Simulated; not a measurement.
Method: DFT PBE, scalar-relativistic, plane waves, PAW. Settings: cutoff 420 eV, Γ-centred meshes spaced at most about 0.3 Å⁻¹ (2π included), Gaussian smearing. No spin polarisation in the final relaxations.

Temperature and zero-point effects are left out.

Compare these two cells of Mg3ZnS4, each relaxed at this level.

A.

```
Mg Zn S
1.0
     3.67225   -5.21345    0.00000
     3.67225    5.21345    0.00000
     0.00000    0.00000    3.67608
Mg Zn S
3 1 4
Direct
  0.00000 0.50000 0.00000
  0.50000 0.00000 0.00000
  0.50000 0.50000 0.50000
  0.00000 0.00000 0.50000
  0.75624 0.75624 0.00000
  0.75008 0.24992 0.50000
  0.24376 0.24376 0.00000
  0.24992 0.75008 0.50000
```

B.

```
Mg Zn S
1.0
     3.67739    0.00000    0.00000
     0.00000    3.67739    0.00000
     0.00000    0.00000   10.39717
Mg Zn S
3 1 4
Direct
  0.00000 0.00000 0.75271
  0.00000 0.00000 0.24729
  0.50000 0.50000 0.50000
  0.50000 0.50000 0.00000
  0.00000 0.00000 0.00000
  0.50000 0.50000 0.24635
  0.00000 0.00000 0.50000
  0.50000 0.50000 0.75365
```

Problem. Which arrangement of the elements on these sites is preferred, and by what margin?

Solution. B is lower, by 4 meV/atom. The two share one framework of sites and differ in which element sits where. A has Mg and Zn ordered on rock salt sites, space group Cmmm (No. 65), 17.6 Å³/atom and a gap of 1.24 eV on its mesh; B has Mg and Zn ordered on rock salt sites, space group P4/mmm (No. 123), 17.6 Å³/atom and a gap of 1.03 eV. Counting S atoms around Mg and Zn (those within 1.25 times the shortest such distance or 1.15 times the sum of covalent radii, 1.27 where that leaves under three), A and B both have Mg 6, Zn 6. In A, around Mg on a site of symmetry 2/m lie 6 S at 2.60–2.61 Å; Zn is surrounded by 6 S at 2.57–2.61 Å; S on a site of symmetry 2mm has 2 Zn at 2.57 Å and 4 Mg at 2.61–2.63 Å; 2 more sites not described. In B, Mg on a site of symmetry 4mm has 6 S at 2.57–2.63 Å; Zn has 6 S at 2.56–2.60 Å; around S on a site of symmetry 4/mmm lie 2 Mg at 2.57 Å and 4 Zn at 2.60 Å; 3 more sites not described. Both come from invented guesses. A third cell relaxed alike, in P-4m2, lies 68 meV/atom below the lower of the two.

Kohn–Sham gaps at this level usually fall short of measured ones. Cells relaxed within their symmetry can be saddle points.

Run times: 3 of the runs behind this (PBE cell relaxation; inputs of 8 atoms) took 71 s to 5.1 min of wall time each, on one thread of Intel Xeon at 2.5 GHz (Skylake/Cascade Lake). Launch command: `dft run input.yaml --threads 1 --pin off --max-ram 2560MiB --backend cpu --events-out ev --progress --plain --runs-dir out`. The hosts were shared with other jobs. The program was a development build.
